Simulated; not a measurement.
**ThAs: from the start to rest**

Aim: in ThAs, a structure type of another compound, with these elements put in, relax cell and atoms, then read levels, charges and fields where it ends.

Computed, not measured: unnamed code, DFT, PBE, no spin polarisation, plane waves, PAW.

## (1) Geometry

It takes space group Fm-3m (No. 225, cubic). The conventional cell has a = 5.976 Å, b = 5.976 Å, c = 5.976 Å, α = 90.00°, β = 90.00°, γ = 90.00°. Th (site symmetry m-3m) has 6 As at 2.99 Å as nearest neighbours. As (site symmetry m-3m) is surrounded by 6 Th at 2.99 Å.

The coordinates stand in the input below.

The first density is read from a saved solution for the starting cell.

## (2) The relaxation

input.yaml

```yaml
crystal:
  lattice:
    - [0.0, 2.988145, 2.988145]
    - [2.988145, 0.0, 2.988145]
    - [2.988145, 2.988145, 0.0]
  atoms:
    - { symbol: Th, position: [0.5, 0.5, 0.5] }
    - { symbol: As, position: [0.0, 0.0, 0.0] }
  symmetry: { tolerance: 0.0003 }
kpoints:
  mp_grid: { grid: [10, 10, 10], shift: [0, 0, 0] }
magnetization:
  spin_polarized: false
scf:
  occupations: { method: fermi_dirac }
  lower_state_search: "off"
hamiltonian:
  pseudopotentials: { kind: paw }
  xc: pbe
basis:
  ecutwfc: 420
  fft_grid_basis: typed
relax:
  max_steps: 40
  cell: { p_target: 0.0 }
  f_tol: 0.03
output:
  forces: true
  stress: true
  eigenvalues: true
  bader: true
  populations: true
  elf: true
  write_potential: true
  volumetric_format: npy
  dos:
    e_range: [-12, 8]
    de: 0.05
    projected: { site_lists: { As: [As], Th: [Th] } }
  write_density: true
checkpoint:
  read: saved_state
```

Started as:

```console
dft run input.yaml --threads 2 --pin off --max-ram 2560MiB --backend cpu --events-out ev --progress --plain --runs-dir out
```

What it wrote:

```text
Warning: checkpoint.read: basis.xc_grid differs: saved 1, current 2 (points along each axis for each point of the dense box; where the key is left out runs that use forces, runs that use the stress, dielectric runs by a finite field, finite-displacement phonons, runs of phonons.displacement_patterns under a GGA or a meta-GGA, phonons by method: dfpt, dielectric runs by the response, runs on support functions, runs on PAW files under a meta-GGA or a hybrid on one, runs at kind: all_electron or under a hybrid on a GGA, runs under a text's formulas of a gradient, and runs on PAW files that evaluate rPW86 or Becke's exchange or LYP's correlation can take a finer level, which can go by the root key accuracy; a number is taken as typed: the saved number, typed, holds this deck to the state's level, where the deck is accepted there); the SCF iterates at this deck's level from the saved density; a trajectory continued from that state goes on on another energy surface; basis.xc_grid: 1, typed and accepted, keeps it on the saved one
Warning: RAYON_NUM_THREADS=2 ignored (pool sized by the plan → 2); use --threads N
Th: projections on atomic orbitals take those of the free atom [Xe 4f14 5d10] 5f0 6s2 6p6 6d2 7s2, of charge +0.00 (hamiltonian.pseudopotentials.projection_atoms); the dataset's partial waves leave at most 9.8e-5 of an orbital's norm unspanned inside its sphere
Engine: dft, aarch64-unknown-linux-gnu
Pseudopotentials: kind: paw
Pseudopotential: Th, paw, valence charge 12, recommended cutoff 420 eV (normal), Th.paw
Pseudopotential: As, paw, valence charge 15, recommended cutoff 420 eV (normal), As.paw
Functional definition: PBE
  parameter kappa = 0.804
  parameter beta = 0.06672455060314922
  exchange = pbe_x(kappa = kappa, mu = beta*pi^2/3)
  correlation = pbe_c(beta = beta)
Crystal: 2 atoms, lattice volume = 53.362 Å³
Basis set: ecut = 420 eV, 1037 PW (Γ), exchange–correlation on 60×60×60 points (8 copies of the dense FFT grid, shifted against one another)
Bands: 18, of which v1, the nominal top of the filled ones, is band 14 counted from 1 (13 counted from 0)
Symmetry: 48 space group operations
Space group: Fm-3m (ITA 225), of the structure as read, at distance tolerance 1.1e-3 Å
k-points: 47 of 1000
Non-local potential: Th, projectors of the file, l = 0: 3, l = 1: 2, l = 2: 2, l = 3: 3
Non-local potential: As, projectors of the file, l = 0: 2, l = 1: 2, l = 2: 3, l = 3: 1
PAW form: soft (Blöchl's): semilocal exchange-correlation on the pseudo side does not see the compensation charge
PAW one-centre angular grid: Th, 590 points (default); XC on 64 Gauss nodes
PAW one-centre angular grid: As, 590 points (default); XC on 64 Gauss nodes
Initial density: read from a saved state, or passed on in memory by an earlier SCF of this step, an earlier step, the calling program or the single point that the run made first
Initial wavefunctions: pseudopotential atomic-orbital guess
Functional: x = pbe(κ = 0.804, μ = 0.2195149727645171), c = pbe(β = 0.06672455060314922)
iter 1 solved again at ethr=1.47e-6 eV; its pass at ethr=3.10e-3 eV (dr2=3.97e-4 eV) is discarded
SCF iter   1: F=—  HF=-18092.608393 eV  |F-HF|=—  |Δ(HF+E_count)|=         —  Δρ=6.94e-4  dr2=3.76e-4  ethr=1.47e-6  ⟨swp⟩=3.0  Hψ=5555  notcnv=0
preconditioner: auto → Kerker (q_TF=auto, 2.435 Å⁻¹)  [metal: Δε(μ)=0.022 eV  Ē_g=11.299 eV  σ=0.100 eV  W_gap=0.06  n_scr=14 (ndim 8)  ℏωp=19.7 eV  f_vac=0.000  D(μ)=1.31/eV (n_scr^D=14)]
SCF iter   2: F=—  HF=-18092.608379 eV  |F-HF|=—  |Δ(HF+E_count)|=   1.39e-5  Δρ=3.87e-4  dr2=1.16e-4  ethr=1.39e-6  ⟨swp⟩=2.0  Hψ=1016  notcnv=0
SCF iter   3: F=—  HF=-18092.608371 eV  |F-HF|=—  |Δ(HF+E_count)|=   8.61e-6  Δρ=1.02e-4  dr2=8.87e-6  ethr=4.31e-7  ⟨swp⟩=2.0  Hψ=1432  notcnv=0
SCF iter   4: F=—  HF=-18092.608366 eV  |F-HF|=—  |Δ(HF+E_count)|=   4.97e-6  Δρ=4.55e-5  dr2=9.34e-7  ethr=3.28e-8  ⟨swp⟩=2.0  Hψ=1433  notcnv=0
SCF iter   5: F=-18092.608366 eV  HF=-18092.608366 eV  |F-HF|=1.70e-8  |Δ(HF+E_count)|=   1.39e-7  Δρ=9.56e-6  dr2=5.47e-8  ethr=3.70e-10  ⟨swp⟩=6.9  Hψ=5933  notcnv=0
SCF 1 converged in 5 iterations: F = -18092.608366 eV  dr2 = 5.47e-8
relax step   1: F+E_penalty+E_count = -18092.60836579 eV  Δ(F+E_penalty+E_count) = +0.000e0 eV  max|allowed force component| = 7.856e-30 eV/Å  Δτ_max = 0.0000 Å  P = +1.844 GPa  Ω = 53.362 Å³  (5 SCF iters, dr2 threshold 1.00e-7 eV, accepted)
Crystal: 2 atoms, lattice volume = 56.129 Å³
Basis set: ecut = 420 eV, 1067 PW (Γ), exchange–correlation on 60×60×60 points (8 copies of the dense FFT grid, shifted against one another)
Initial density: handed on by an earlier stage of this run
Initial wavefunctions: those handed on with the density
iter 1 solved again at ethr=5.81e-6 eV; its pass at ethr=3.10e-3 eV (dr2=1.57e-3 eV) is discarded
SCF iter   1: F=—  HF=-18092.596258 eV  |F-HF|=—  |Δ(HF+E_count)|=         —  Δρ=1.61e-3  dr2=1.61e-3  ethr=5.81e-6  ⟨swp⟩=2.1  Hψ=6412  notcnv=0
preconditioner: auto → Kerker (q_TF=auto, 2.415 Å⁻¹)  [metal: Δε(μ)=0.017 eV  Ē_g=11.206 eV  σ=0.100 eV  W_gap=0.04  n_scr=14 (ndim 8)  ℏωp=19.2 eV  f_vac=0.000  D(μ)=1.39/eV (n_scr^D=14)]
SCF iter   2: F=—  HF=-18092.595934 eV  |F-HF|=—  |Δ(HF+E_count)|=   3.24e-4  Δρ=1.00e-3  dr2=5.54e-4  ethr=5.81e-6  ⟨swp⟩=2.0  Hψ=953  notcnv=0
SCF iter   3: F=—  HF=-18092.595808 eV  |F-HF|=—  |Δ(HF+E_count)|=   1.26e-4  Δρ=2.04e-4  dr2=3.03e-5  ethr=2.05e-6  ⟨swp⟩=2.6  Hψ=1292  notcnv=0
SCF iter   4: F=—  HF=-18092.595808 eV  |F-HF|=—  |Δ(HF+E_count)|=   1.35e-7  Δρ=8.77e-5  dr2=8.38e-6  ethr=1.12e-7  ⟨swp⟩=2.0  Hψ=1414  notcnv=0
SCF iter   5: F=—  HF=-18092.595805 eV  |F-HF|=—  |Δ(HF+E_count)|=   2.62e-6  Δρ=3.48e-5  dr2=1.06e-6  ethr=3.10e-8  ⟨swp⟩=2.0  Hψ=1413  notcnv=0
SCF iter   6: F=-18092.595805 eV  HF=-18092.595805 eV  |F-HF|=7.47e-9  |Δ(HF+E_count)|=   3.87e-8  Δρ=8.12e-6  dr2=3.34e-8  ethr=7.41e-10  ⟨swp⟩=10.4  Hψ=6951  notcnv=0
SCF 2 converged in 6 iterations: F = -18092.595805 eV  dr2 = 3.34e-8
  Residual-converged pass: ⟨swp⟩=1.0  Hψ=1034  notcnv=0  max |occ|·‖R‖ = 7.0e-9 eV (tolerance 1.0e-8 eV)  dr2=3.34e-8  dr2_onsite=7.26e-9  max |Δocc| = 6.2e-10
relax step   2: F+E_penalty+E_count = -18092.59580542 eV  Δ(F+E_penalty+E_count) = +1.256e-2 eV  max|allowed force component| = 4.602e-30 eV/Å  Δτ_max = 0.0000 Å  P = -3.040 GPa  Ω = 56.129 Å³  energy of the carried Pulay correction = -3.122e-4 eV  (6 SCF iters, dr2 threshold 2.00e-7 eV, rejected (line search))
Crystal: 2 atoms, lattice volume = 54.374 Å³
iter 1 solved again at ethr=2.17e-6 eV; its pass at ethr=3.10e-3 eV (dr2=5.86e-4 eV) is discarded
SCF iter   1: F=—  HF=-18092.613823 eV  |F-HF|=—  |Δ(HF+E_count)|=         —  Δρ=1.00e-3  dr2=5.94e-4  ethr=2.17e-6  ⟨swp⟩=2.2  Hψ=5981  notcnv=0
preconditioner: auto → Kerker (q_TF=auto, 2.428 Å⁻¹)  [metal: Δε(μ)=0.019 eV  Ē_g=11.258 eV  σ=0.100 eV  W_gap=0.05  n_scr=14 (ndim 8)  ℏωp=19.5 eV  f_vac=0.000  D(μ)=1.34/eV (n_scr^D=14)]
SCF iter   2: F=—  HF=-18092.613703 eV  |F-HF|=—  |Δ(HF+E_count)|=   1.20e-4  Δρ=6.25e-4  dr2=2.05e-4  ethr=2.17e-6  ⟨swp⟩=2.0  Hψ=948  notcnv=0
SCF iter   3: F=—  HF=-18092.613655 eV  |F-HF|=—  |Δ(HF+E_count)|=   4.79e-5  Δρ=1.29e-4  dr2=1.09e-5  ethr=7.58e-7  ⟨swp⟩=3.0  Hψ=1464  notcnv=0
SCF iter   4: F=—  HF=-18092.613656 eV  |F-HF|=—  |Δ(HF+E_count)|=   7.71e-7  Δρ=5.60e-5  dr2=3.25e-6  ethr=4.05e-8  ⟨swp⟩=2.0  Hψ=1416  notcnv=0
SCF iter   5: F=—  HF=-18092.613655 eV  |F-HF|=—  |Δ(HF+E_count)|=   6.78e-7  Δρ=2.20e-5  dr2=4.35e-7  ethr=1.20e-8  ⟨swp⟩=2.0  Hψ=1411  notcnv=0
SCF iter   6: F=—  HF=-18092.613656 eV  |F-HF|=—  |Δ(HF+E_count)|=   8.16e-7  Δρ=4.63e-6  dr2=1.15e-8  ethr=1.61e-9  ⟨swp⟩=2.0  Hψ=1072  notcnv=0
SCF iter   7: F=—  HF=-18092.613656 eV  |F-HF|=—  |Δ(HF+E_count)|=   4.93e-9  Δρ=9.59e-7  dr2=3.76e-10  ethr=4.27e-11  ⟨swp⟩=2.0  Hψ=1051  notcnv=0
```

## (3) More of the same log: semilocal partner

The log, continued:

```text
SCF iter   8: F=—  HF=-18092.613656 eV  |F-HF|=—  |Δ(HF+E_count)|=  2.95e-10  Δρ=2.37e-7  dr2=3.37e-11  ethr=1.39e-12  ⟨swp⟩=2.0  Hψ=1461  notcnv=0
SCF iter   9: F=-18092.613656 eV  HF=-18092.613656 eV  |F-HF|=1.09e-11  |Δ(HF+E_count)|=  7.28e-12  Δρ=4.36e-8  dr2=8.44e-13  ethr=1.00e-12  ⟨swp⟩=6.0  Hψ=3789  notcnv=0
SCF 3 converged in 9 iterations: F = -18092.613656 eV  dr2 = 8.44e-13
relax step   3: F+E_penalty+E_count = -18092.61365600 eV  Δ(F+E_penalty+E_count) = -5.290e-3 eV  max|allowed force component| = 4.063e-29 eV/Å  Δτ_max = 0.0000 Å  P = -0.099 GPa  Ω = 54.374 Å³  energy of the carried Pulay correction = -1.160e-4 eV  (9 SCF iters, accepted)
Crystal: 2 atoms, lattice volume = 54.322 Å³
iter 1 solved again at ethr=2.81e-9 eV; its pass at ethr=3.10e-3 eV (dr2=7.58e-7 eV) is discarded
SCF iter   1: F=—  HF=-18092.613678 eV  |F-HF|=—  |Δ(HF+E_count)|=         —  Δρ=3.07e-5  dr2=5.57e-7  ethr=2.81e-9  ⟨swp⟩=2.1  Hψ=5545  notcnv=0
preconditioner: auto → Kerker (q_TF=auto, 2.428 Å⁻¹)  [metal: Δε(μ)=0.019 eV  Ē_g=11.263 eV  σ=0.100 eV  W_gap=0.05  n_scr=14 (ndim 8)  ℏωp=19.5 eV  f_vac=0.000  D(μ)=1.34/eV (n_scr^D=14)]
SCF iter   2: F=—  HF=-18092.613679 eV  |F-HF|=—  |Δ(HF+E_count)|=   3.12e-7  Δρ=1.93e-5  dr2=1.96e-7  ethr=2.06e-9  ⟨swp⟩=2.0  Hψ=944  notcnv=0
SCF iter   3: F=-18092.613679 eV  HF=-18092.613679 eV  |F-HF|=2.95e-9  |Δ(HF+E_count)|=   4.58e-8  Δρ=3.79e-6  dr2=9.76e-9  ethr=9.05e-11  ⟨swp⟩=6.7  Hψ=5738  notcnv=0
SCF 4 converged in 3 iterations: F = -18092.613679 eV  dr2 = 9.76e-9
relax step   4: F+E_penalty+E_count = -18092.61367861 eV  Δ(F+E_penalty+E_count) = -2.261e-5 eV  max|allowed force component| = 1.072e-29 eV/Å  Δτ_max = 0.0000 Å  P = -0.003 GPa  Ω = 54.322 Å³  energy of the carried Pulay correction = -1.101e-4 eV  (3 SCF iters, dr2 threshold 2.44e-8 eV, accepted)
Initial wavefunctions: pseudopotential atomic-orbital guess (no wavefunctions were taken with the density)
iter 1 solved again at ethr=4.29e-8 eV; its pass at ethr=3.10e-3 eV (dr2=1.16e-5 eV) is discarded
SCF iter   1: F=—  HF=-18092.613784 eV  |F-HF|=—  |Δ(HF+E_count)|=         —  Δρ=1.22e-5  dr2=1.49e-8  ethr=4.29e-8  ⟨swp⟩=3.9  Hψ=6378  notcnv=0
SCF iter   2: F=—  HF=-18092.613786 eV  |F-HF|=—  |Δ(HF+E_count)|=   1.89e-6  Δρ=7.30e-6  dr2=1.12e-8  ethr=5.53e-11  ⟨swp⟩=2.7  Hψ=1610  notcnv=0
SCF iter   3: F=—  HF=-18092.613786 eV  |F-HF|=—  |Δ(HF+E_count)|=   5.46e-8  Δρ=3.23e-6  dr2=3.58e-9  ethr=4.16e-11  ⟨swp⟩=2.0  Hψ=1030  notcnv=0
SCF iter   4: F=—  HF=-18092.613786 eV  |F-HF|=—  |Δ(HF+E_count)|=   7.48e-9  Δρ=6.41e-7  dr2=2.87e-10  ethr=1.33e-11  ⟨swp⟩=3.0  Hψ=1570  notcnv=0
SCF iter   5: F=—  HF=-18092.613786 eV  |F-HF|=—  |Δ(HF+E_count)|=  1.60e-10  Δρ=1.96e-7  dr2=2.51e-11  ethr=1.06e-12  ⟨swp⟩=3.0  Hψ=1576  notcnv=0
SCF iter   6: F=-18092.613786 eV  HF=-18092.613786 eV  |F-HF|=7.28e-12  |Δ(HF+E_count)|=    0.00e0  Δρ=3.09e-8  dr2=5.18e-13  ethr=1.00e-12  ⟨swp⟩=5.6  Hψ=3678  notcnv=0
SCF 5 converged in 6 iterations: F = -18092.613786 eV  dr2 = 5.18e-13
relax step   5: F+E_penalty+E_count = -18092.61378642 eV  Δ(F+E_penalty+E_count) = -1.078e-4 eV  max|allowed force component| = 4.667e-30 eV/Å  Δτ_max = 0.0000 Å  P = -0.002 GPa  Ω = 54.322 Å³  stress off target by 1.90e-3 GPa  SCF on the basis re-selected at this cell (its energy is not comparable with the rows above)  (6 SCF iters)
basis re-selected at this cell: Δ(F+E_penalty+E_count) = -1.078e-4 eV, ΔP = +0.001 GPa vs the last step (what re-selecting the basis moved, of the pressure what is left beyond the Pulay correction that the steps carried, after the strain that the cell walked since its last selection, with what the two solves' SCF thresholds leave and, on support functions, any second-order correction that the steps lacked; it is no measure of the basis error at this ecutwfc). This SCF's stress stands 1.90e-3 GPa from its target on what of the cell is left free (relax.cell.stress_tol is 5.00e-2 GPa) and its largest allowed force component is 4.67e-30 eV/Å (relax.f_tol is 3.00e-2 eV/Å): within both
SCF converged after 6 iterations
Free energy (F): -18092.613786 eV
Harris-Foulkes:  -18092.613786 eV  (|F-HF|=7.28e-12)
Internal energy: -18092.570171 eV  (E = F + TS)
E sigma→0 (E₀):  -18092.591979 eV
Entropy (-TS):   -0.043616 eV (-21.808 meV/atom)
Fermi energy:    13.634117 eV
--- Per-component energies (eV) ---
  E_band       = -210.671130
  E_kinetic    = 329.053285
  E_local      = -2166.922940  (includes V_loc(G=0)·N_el)
  E_nonlocal   = -511.619155
  E_hartree    = 1105.693750
  E_xc         = -468.535036
  E_vxc        = -257.465510  (∫ρ·V_xc dr)
  E_paw        = -13884.305178  (= ΣΔE_a)
  E_vpaw       = 184.895661  (= ΣTr[D̂ρ^β])
  E_aug_tail   = 0.000008  (compensation charges beyond the density's cutoff)
  E_ewald      = -2495.934905
  E_smearing   = -0.043616  (= −TS)
  E_closure    = 0.000000  (closes the sum)
  Σ components = -18092.613786   (vs F -18092.613786, Δ=0.00e0)
--- Forces (eV/Å), atoms counted from 1 ---
  atom   1  Th     0.00000000     0.00000000    -0.00000000
  atom   2  As    -0.00000000     0.00000000    -0.00000000
  max |Σ_I F_I| component: 8.09e-30 eV/Å
--- Stress (GPa, compression-positive) ---
       -0.001904      -0.000000      -0.000000
       -0.000000      -0.001904      -0.000000
       -0.000000      -0.000000      -0.001904
  P = ⅓ Tr σ = -0.0019 GPa (-0.019 kbar)
--- Band table (eV; the first three rows and the last of 47) ---
  k-point 0: bands = ["-26.2729", "-21.5623", "-21.5623", "-21.5441", "-21.5441", "-21.5441", "-4.0133", "-4.0133", "-4.0133", "2.0366", "12.0477", "12.0477", "12.0477", "13.7773", "13.7773", "13.7773", "14.6698", "14.9007"]
  k-point 1: bands = ["-26.2702", "-21.5624", "-21.5624", "-21.5441", "-21.5441", "-21.5441", "-4.1044", "-4.0177", "-4.0177", "2.2090", "11.5050", "11.7693", "11.7693", "13.6813", "13.9078", "13.9078", "14.9615", "15.0953"]
  k-point 2: bands = ["-26.2634", "-21.5625", "-21.5625", "-21.5441", "-21.5440", "-21.5440", "-4.3262", "-4.0290", "-4.0290", "2.6587", "10.4740", "11.2238", "11.2238", "13.6452", "14.2306", "14.2306", "15.3813", "15.3813"]
  k-point 46: bands = ["-26.2383", "-21.5625", "-21.5590", "-21.5440", "-21.5436", "-21.5432", "-4.4749", "-4.3678", "-4.3022", "3.0149", "10.2568", "11.2165", "11.2721", "13.6747", "14.5955", "15.3729", "15.4398", "15.5486"]
--- Relaxed structure (4 steps of the walk, 3 accepted, 1 SCFs on fresh bases) ---
  F+E_penalty+E_count = -18092.61378642 eV   max|allowed force component| = 4.667e-30 eV/Å   (the final SCF, on the basis selected at the relaxed cell)
  cell:  # Å, volume = 54.3216 Å³
    - [-1.9362413725003242e-33, 3.0059437315716244, 3.0059437315716244]
    - [3.0059437315716244, -2.152794683898387e-33, 3.0059437315716244]
    - [3.0059437315716244, 3.0059437315716244, -1.4394425992930042e-33]
  atoms:
    - { symbol: Th, position: [0.5, 0.5, 0.5] }
    - { symbol: As, position: [5.579498281685495e-47, -4.457492471278151e-47, -6.045092529541604e-47] }
--- Löwdin populations: 2 sites ---
  site symbol       q [e]
     0     Th     11.7214
     1     As     15.2316
  spilling = 0.001741 (of n_electrons = 27.000000)
--- Bader charges: 2 sites ---
  site symbol  charge [e]  shift [e]
     0     Th      1.6994     0.0000
     1     As     -1.6994     0.0000
  estimated error of the sums over rays = 5.1e-4 e
```

Wall time 21 s (2 threads of Arm Neoverse N1, shared host); peak memory 0.39 GiB.

The steps of the relaxation:

```csv
step,energy from step 1 (eV/cell),largest force component (eV/Å),pressure (GPa),volume (Å³)
1,0.0000,0.0000,1.84,53.36
2x,0.0126,0.0000,-3.04,56.13
3,-0.0053,0.0000,-0.10,54.37
4,-0.0053,0.0000,0.00,54.32
5,-0.0054,0.0000,0.00,54.32
```

Step 1 is the start. Step 5 repeats the geometry before on a plane-wave basis chosen anew for that cell, so the energy can jump there without any move; the table keeps such jumps. 1 step was tried and not accepted (marked x).

| input's cell | before | after | change |
| --- | --- | --- | --- |
| a (Å) | 4.226 | 4.251 | +0.6 % |
| b (Å) | 4.226 | 4.251 | +0.6 % |
| c (Å) | 4.226 | 4.251 | +0.6 % |
| volume (Å³/atom) | 26.68 | 27.16 | +1.8 % |

## (4) States by energy

States per cell by energy window, from dos.tsv and pdos.tsv (tetrahedra; eV from the Fermi level):

```csv
from,to,total,As p,Th d,Th f
-5.0,-4.0,0.87,0.43,0.23,0.02
-4.0,-3.0,1.49,0.82,0.44,0.05
-3.0,-2.0,3.36,1.93,1.08,0.17
-2.0,-1.0,0.39,0.20,0.12,0.07
-1.0,0.0,0.84,0.10,0.49,0.22
0.0,1.0,1.61,0.07,0.71,0.74
```

The bands computed are complete only to about 1.3 eV above the Fermi level.

## (5) Atomic charges

Gathered by element (positive charge: electrons given up): Löwdin charges also hold the electrons that the projection spills.

```csv
element,atoms,Bader charge (e),Bader volume (Å³),Löwdin charge (e)
Th,1,+1.70,24.5,+0.28
As,1,-1.70,29.8,-0.23
```

## (6) Maps of the fields

Maps in the plane spanned by b and c at height 0.500 along a (axes of the input's cell), one cell: b runs left to right (13 points from zero), c bottom to top (13 points), 60° apart. Near the nuclei they are pseudo-fields.

Valence density. Values in e/Å³, 13 rows by 13 columns:
```
0.09 0.10 0.12 0.14 0.14 0.13 0.10 0.09 0.09 0.10 0.10 0.10 0.10
0.10 0.12 0.17 0.25 0.32 0.29 0.20 0.14 0.10 0.10 0.10 0.11 0.10
0.11 0.14 0.25 0.52 0.82 0.90 0.68 0.36 0.18 0.12 0.10 0.10 0.10
0.10 0.14 0.32 0.82 1.40 1.59 1.54 1.15 0.52 0.20 0.12 0.10 0.10
0.10 0.13 0.29 0.90 1.59 1.32 1.15 1.54 1.33 0.52 0.18 0.10 0.09
0.09 0.10 0.20 0.68 1.54 1.15 0.62 0.76 1.54 1.15 0.36 0.14 0.09
0.09 0.09 0.14 0.36 1.15 1.54 0.76 0.62 1.15 1.54 0.68 0.20 0.10
0.10 0.09 0.10 0.18 0.52 1.33 1.54 1.15 1.32 1.59 0.90 0.29 0.13
0.10 0.10 0.10 0.12 0.20 0.52 1.15 1.54 1.59 1.40 0.82 0.32 0.14
0.11 0.10 0.10 0.10 0.12 0.18 0.36 0.68 0.90 0.82 0.52 0.25 0.14
0.10 0.10 0.11 0.10 0.10 0.10 0.14 0.20 0.29 0.32 0.25 0.17 0.12
0.09 0.10 0.10 0.10 0.10 0.09 0.09 0.10 0.13 0.14 0.14 0.12 0.10
0.09 0.09 0.10 0.11 0.10 0.10 0.09 0.09 0.10 0.10 0.11 0.10 0.09
```

ELF. Values, 13 rows by 13 columns:
```
0.17 0.12 0.11 0.12 0.13 0.12 0.11 0.14 0.21 0.30 0.35 0.33 0.26
0.19 0.11 0.14 0.25 0.34 0.30 0.18 0.11 0.14 0.26 0.39 0.41 0.33
0.20 0.12 0.25 0.56 0.74 0.76 0.67 0.40 0.15 0.14 0.28 0.39 0.35
0.19 0.13 0.34 0.74 0.82 0.81 0.82 0.81 0.57 0.18 0.14 0.26 0.30
0.18 0.12 0.30 0.76 0.81 0.43 0.26 0.68 0.83 0.57 0.15 0.14 0.21
0.16 0.11 0.18 0.67 0.82 0.26 0.00 0.01 0.68 0.81 0.40 0.11 0.14
0.16 0.14 0.11 0.40 0.81 0.68 0.01 0.00 0.26 0.82 0.67 0.18 0.11
0.18 0.21 0.14 0.15 0.57 0.83 0.68 0.26 0.43 0.81 0.76 0.30 0.12
0.19 0.30 0.26 0.14 0.18 0.57 0.81 0.82 0.81 0.82 0.74 0.34 0.13
0.20 0.35 0.39 0.28 0.14 0.15 0.40 0.67 0.76 0.74 0.56 0.25 0.12
0.19 0.33 0.41 0.39 0.26 0.14 0.11 0.18 0.30 0.34 0.25 0.14 0.11
0.17 0.26 0.33 0.35 0.30 0.21 0.14 0.11 0.12 0.13 0.12 0.11 0.12
0.16 0.17 0.19 0.20 0.19 0.18 0.16 0.16 0.18 0.19 0.20 0.19 0.17
```

Atoms within 0.2 Å of the plane, in fractions of b and c: Th at (0.50, 0.50).

## (7) Results

| quantity | value |
| --- | --- |
| moves | 2 |
| energy gained | 2.7 meV/atom |
| largest move | 0.00 Å |
| space group (0.01 Å), before / after | Fm-3m / Fm-3m |
| cell | a = 4.251 Å, b = 4.251 Å, c = 4.251 Å, α = 60.00°, β = 60.00°, γ = 60.00° |
| volume | 27.16 Å³/atom (+1.8 %) |
| pressure at the end | 0.00 GPa |
| formation energy (elements from separate runs) | -1.39 eV/atom |
| character | metal |
| density of states, mean within 0.25 eV of the Fermi level | 1.4 per eV per cell |
| Bader charges | Th +1.70, As -1.70 e |

**Reading.** The volume grew by 1.8 %, and the atoms end where they began within the cell; the energy fell by 2.7 meV per atom. With 48 symmetry operations imposed, the end may be a saddle point towards distortions that break them. It is a metal; within 0.25 eV of the Fermi level the density of states averages 1.4 per eV per cell, mostly Th d (49 %) and Th f (38 %). Th loses most charge (+1.70 e on average) and As gains most (-1.70 e). Against the elements' reference phases (Th fcc, As grey arsenic (A7); separate runs with the same functional) the formation energy is -1.39 eV per atom, which says nothing yet of rival compounds.
